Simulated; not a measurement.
The calculation used DFT PBE, scalar-relativistic, plane waves, PAW. All cells share a 420 eV cutoff and Γ-centred k meshes spaced at most about 0.3 Å⁻¹ (about 0.25 or finer for metals, 2π included). No spin polarisation.

All energies are static (0 K, no zero-point motion).

Question: Order these relaxed structures of Al3Si2B by energy, lowest first, with the energy over the lowest of them.
1.

```xyz
6
Lattice="2.9427 1.6990 3.0282 -2.9427 1.6990 3.0282 0.0000 -3.3979 3.0282" Properties=species:S:1:pos:R:3 pbc="T T T"
Al    1.4713   -0.8495    3.0282
Al   -1.4713   -0.8495    3.0282
Al    0.0000    1.6990    3.0282
Si    0.0000    0.0000    1.1093
Si    0.0000    0.0000    7.9751
B     0.0000    0.0000    4.5422
```

2.

```xyz
6
Lattice="4.3820 0.0000 0.0000 -2.1910 3.7949 0.0000 0.0000 0.0000 5.2259" Properties=species:S:1:pos:R:3 pbc="T T T"
Al    0.0000    2.5299    2.1419
Al    2.1910    1.2650    3.0840
Al    0.0000    0.0000    0.0000
Si    0.0000    2.5299    4.7905
Si    2.1910    1.2650    0.4354
B     0.0000    0.0000    2.6129
```

3.

```xyz
6
Lattice="5.4159 0.0000 0.0000 -2.7079 4.6903 0.0000 0.0000 0.0000 4.1140" Properties=species:S:1:pos:R:3 pbc="T T T"
Al    2.7079    0.0000    0.0000
Al   -1.3540    2.3451    0.0000
Al    1.3540    2.3451    0.0000
Si    0.0000    3.1269    2.0570
Si    2.7079    1.5634    2.0570
B     0.0000    0.0000    2.0570
```

Answer: 1 (0 meV/atom), 2 (100 meV/atom), 3 (583 meV/atom). Forms: cell 1 R-3m; cell 2 P-3m1; cell 3 P6/mmm. Counting B or Si atoms around Al (for each partner element, those within 1.25 times its shortest distance or 1.15 times the sum of covalent radii, where it is the nearest in units of that sum or under 1.3; a plus sign parts groups by distance over the sum of covalent radii; a slash parts the counts of unlike sites): cell 1 has Al 4+4; cell 2 has Al 6+2/8; cell 3 has Al 4. Cell 1 holds Si–Si pairs (shortest 2.22 Å) (bonds between like non-metal atoms; other contacts aren't counted). All come from invented guesses. Even the lowest of the cells shown lies +0.41 eV/atom against the elements.

Cells relaxed within their symmetry can be saddle points. Some types were kept out of the candidates beforehand, so the set may lack a known form.
